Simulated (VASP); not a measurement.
Runs of VASP 6.6.1 on VS2. Symmetry: P-3m1, No. 164, trigonal system. The conventional cell has a = 3.464 Å, b = 3.464 Å, c = 5.588 Å, α = 90.00°, β = 90.00°, γ = 120.00°. Around V (site symmetry -3m) lie 6 S at 2.45 Å. S (site symmetry 3m) is surrounded by 3 V at 2.45 Å. The cell was built by a generator and isn't the measured one.

| level | potentials or basis | gap on the mesh (eV) | pressure (GPa) | moment (μB) | relaxed volume (Å³/atom) | largest force (eV/Å) |
| --- | --- | --- | --- | --- | --- | --- |
| PBEsol | VASP PAW PBE potentials, release 64 (V_sv, S) | none | 0.0 | 0.10 | 16.06 | 0.02 |
| revPBE | VASP PAW PBE potentials, release 64 (V_sv, S) | none | 0.0 | (b) | 21.92 | 0.01 |
| RPBE | VASP PAW PBE potentials, release 64 (V_sv, S) | none | 0.1 | 0.71 | 21.73 | - |
| LDA | VASP PAW LDA potentials, release 64 (V_sv, S) | none | -0.1 | (c) | (a) | 0.02 |

Alike in all rows: task relaxation of cell and atoms; spin collinear, ferromagnetic start; cell relaxed; k mesh 7 × 7 × 4; cutoff (eV) 600; smearing fermi-dirac 0.05 eV.

Problem. Fill in the values left out.

Solution. (a) 15.40; (b) 0.68; (c) 0.00.

Caveats: the PAW data sets were made with another functional, which shifts forces and pressure a little (some runs); the volume moved by over 15 % at a fixed basis, so the end points are rough (some runs); this functional lacks dispersion, which binds the layers, so the pressure and a relaxed spacing across them are unreliable (some runs).

A gap of «none» marks a metal or a gap under the smearing width.

Runs at the PBE level aren't shown here.

Wall-clock times with 3 atoms in the input: PBEsol cell relaxation, 10 min; LDA cell relaxation, 12 min; revPBE cell relaxation, 16 min; RPBE cell relaxation, 16 min. They ran on one MPI rank of Intel Xeon Platinum 8488C (Sapphire Rapids). Launch command: `mpirun -np 1 vasp_std > vasp.out`. Each time covers all that its run computed. The hosts were shared with other jobs.
